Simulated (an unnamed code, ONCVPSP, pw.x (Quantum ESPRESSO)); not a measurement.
## copper: does the ONCV potential hold in the solid?

* Element: copper (Cu)
* Generator: ONCVPSP 4.0.1.1 (patched build)
* Type: optimised norm-conserving Vanderbilt (ONCV)
* Functional: PBE
* Relativity: scalar-relativistic
* Frozen core: [Ar]
* Valence charge: 11
* Reference configuration: 3d10 4s1
* Partial waves: 4s: rc 1.80 bohr, ncon 4, nbas 9, qcut 4.6 1/bohr, 1 projector; p scattering state at 0.31 Ha: rc 1.60 bohr, ncon 3, nbas 8, qcut 5.4 1/bohr, 1 projector; 3d: rc 1.25 bohr, ncon 4, nbas 9, qcut 12.1 1/bohr, 1 projector; f scattering state at 0.36 Ha: rc 1.80 bohr, ncon 4, nbas 7, qcut 6.4 1/bohr, 2 projectors, debl 4 Ha
* Local potential: polynomial inside 1.20 bohr (lpopt 2, dvloc0 0 Ha)
* Core correction: none

Atomic tests: cutoffs needed: 60 Ha and 68 Ha (the cutoffs (Ha) at which the residual kinetic energy of the hardest occupied pseudo-wave falls to 1 and 0.1 mHa per electron); ghost test: no bound ghost flagged; GHOST(+) flagged for s at 26.6 eV; configuration tests: 2 of 4 tests not solved or not reliable.

Crystal test: bcc Cu in pw.x 7.5, no spin, 16³ k-points, Fermi–Dirac smearing 0.01 Ry, cutoffs 160/640 Ry. The reference is all-electron LAPW (unnamed code) with the same functional, mesh and smearing; V0 and B0 come from Birch–Murnaghan fits to the pressures at five volumes. Errors are pseudo minus all-electron; Δ is the rms difference of the E(V) curves that follow from these fits, minima aligned, over ±6 % about the mean V0. Mesh and smearing are coarse, so the numbers serve the comparison and aren't converged zero-temperature values; the lattice is a test structure that the element need not adopt.

| V (Å³/atom) | P all-electron (GPa) | P pseudo (GPa) |
| --- | --- | --- |
| 11.418 | 7.97 | 5.21 |
| 11.719 | 3.63 | 0.43 |
| 12.019 | -0.10 | -3.59 |
| 12.319 | -3.30 | -6.94 |
| 12.620 | -6.04 | -9.79 |

All-electron: a0 = 2.885 Å (V0 = 12.01 Å³/atom), B0 = 138.4 GPa.

Pseudopotential: mean pressure error (GPa): -3.37; a0 (Å): 2.864; a0 error (%): -0.73; B0 error (%): +21.4; Δ (meV/atom): 8.5. This is a poor potential for the solid. The generator flags a localised state at positive energy (s at 27 eV). Atomic configuration tests: 2 of 4 tests not solved or not reliable.

Problem. At the middle volume, how do free energy and pressure move when the wave cutoff is lowered (ecutrho kept at four times it)?

Solution.

| cutoff (Ry) | shift of F (meV/atom) | shift of P (GPa) |
| --- | --- | --- |
| 72 | +45392.5 | -2115.55 |
| 96 | +5603.6 | -489.03 |
| 128 | +82.4 | -16.31 |

The run at the middle volume (145 k-points, 9 iterations) took about 2 min on one core of a shared host (Neoverse-N1, 64 threads, 124 GiB, load 55).
